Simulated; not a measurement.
A plane-wave DFT run (scalar-relativistic PAW potentials unless the input names others): input and command.

```yaml
crystal:
  lattice:
    - [2.67617414, 0.0, 0.0]
    - [-1.33808707, 2.31763479, 0.0]
    - [0.0, 0.0, 8.72232313]
  atoms:
    - { symbol: Rb, position: [0.0, 0.0, 0.0] }
    - { symbol: Rb, position: [0.3333333333, 0.6666666667, 0.25] }
    - { symbol: Rb, position: [0.0, 0.0, 0.5] }
    - { symbol: Rb, position: [0.6666666667, 0.3333333333, 0.75] }
basis:
  ecutwfc: 420
kpoints:
  mp_grid: { grid: [12, 12, 3] }
hamiltonian:
  xc: pbe
scf:
  occupations: { method: gaussian, width: 0.1 }
  max_iter: 80
output:
  forces: true
  eigenvalues: true
  stress: true
```

```bash
dft run input.yaml --threads 1 --pin off --max-ram 2560MiB --backend cpu --events-out ev --progress --plain --runs-dir out
```

Abridged log:
```
Basis set: ecut = 420 eV, 1091 PW (Γ), exchange–correlation on 36×36×120 points (8 copies of the dense FFT grid, shifted against one another)
Bands: 22, of which v1, the nominal top of the filled ones, is band 18 counted from 1 (17 counted from 0)
Symmetry: 24 space group operations
k-points: 38 of 432
SCF iter   1: F=—  HF=-13046.405384 eV  |F-HF|=—  |Δ(HF+E_count)|=         —  Δρ=7.16e-2  dr2=2.82e0  ethr=1.77e-3  ⟨swp⟩=8.1  Hψ=4800  notcnv=0
SCF iter   2: F=—  HF=-13045.628258 eV  |F-HF|=—  |Δ(HF+E_count)|=   7.77e-1  Δρ=4.11e-2  dr2=9.68e-1  ethr=1.77e-3  ⟨swp⟩=2.5  Hψ=1856  notcnv=0  defer=10
SCF iter   3: F=—  HF=-13045.238238 eV  |F-HF|=—  |Δ(HF+E_count)|=   3.90e-1  Δρ=4.87e-3  dr2=7.13e-3  ethr=1.77e-3  ⟨swp⟩=2.6  Hψ=1685  notcnv=0  defer=10
SCF iter   4: F=—  HF=-13045.244501 eV  |F-HF|=—  |Δ(HF+E_count)|=   6.26e-3  Δρ=2.32e-3  dr2=1.21e-2  ethr=1.98e-5  ⟨swp⟩=2.0  Hψ=1510  notcnv=0  defer=10
SCF iter   5: F=—  HF=-13045.241470 eV  |F-HF|=—  |Δ(HF+E_count)|=   3.03e-3  Δρ=3.33e-4  dr2=6.04e-5  ethr=1.98e-5  ⟨swp⟩=2.3  Hψ=1265  notcnv=0  defer=10
SCF iter   6: F=—  HF=-13045.241472 eV  |F-HF|=—  |Δ(HF+E_count)|=   1.80e-6  Δρ=7.19e-5  dr2=1.78e-6  ethr=1.68e-7  ⟨swp⟩=2.5  Hψ=1509  notcnv=0  defer=10
SCF iter   7: F=-13045.241473 eV  HF=-13045.241473 eV  |F-HF|=1.97e-8  |Δ(HF+E_count)|=   8.67e-7  Δρ=9.90e-6  dr2=4.48e-8  ethr=2.78e-10  ⟨swp⟩=6.1  Hψ=4808  notcnv=0
SCF 1 converged in 7 iterations: F = -13045.241473 eV  dr2 = 4.48e-8
SCF converged after 7 iterations
Free energy (F): -13045.241473 eV
Harris-Foulkes:  -13045.241473 eV  (|F-HF|=1.97e-8)
Internal energy: -13045.230770 eV  (E = F + TS)
E sigma→0 (E₀):  -13045.236122 eV
Entropy (-TS):   -0.010703 eV (-2.676 meV/atom)
Fermi energy:    23.481748 eV
--- Forces (eV/Å), atoms counted from 1 ---
  atom   1  Rb     0.00000000     0.00000000     0.00000000
  atom   2  Rb     0.00000000     0.00000000     0.00000000
  atom   3  Rb     0.00000000     0.00000000     0.00000000
  atom   4  Rb     0.00000000     0.00000000     0.00000000
--- Stress (GPa, compression-positive) ---
      130.495068       0.000000       0.000000
        0.000000     130.495068       0.000000
        0.000000       0.000000     138.750688
  P = ⅓ Tr σ = 133.2469 GPa (1332.469 kbar)
```

Q: The run was meant for a cell not far from equilibrium. What is wrong with this input?

A: The fault is a lattice far too small (lattice vectors times 0.529). Setting it back cures it. The run converged all the same, with an energy at zero smearing 6.0 eV/atom above the reference's, pressure 133.25 GPa, largest force 0.000 eV/Å, no gap on the mesh, so convergence alone doesn't show that an input is right. A reference run of the cell with lattice vectors 5.0572 0.0000 0.0000; -2.5286 4.3797 0.0000; 0.0000 0.0000 16.4828 Å and the atoms in their places converged, and the end of its own relaxation has pressure 0.00 GPa, largest force 0.000 eV/Å, no gap on the mesh.

Time: 2.3 s on 1 thread of Arm Neoverse V2, on a shared host, peak memory 0.3 GiB.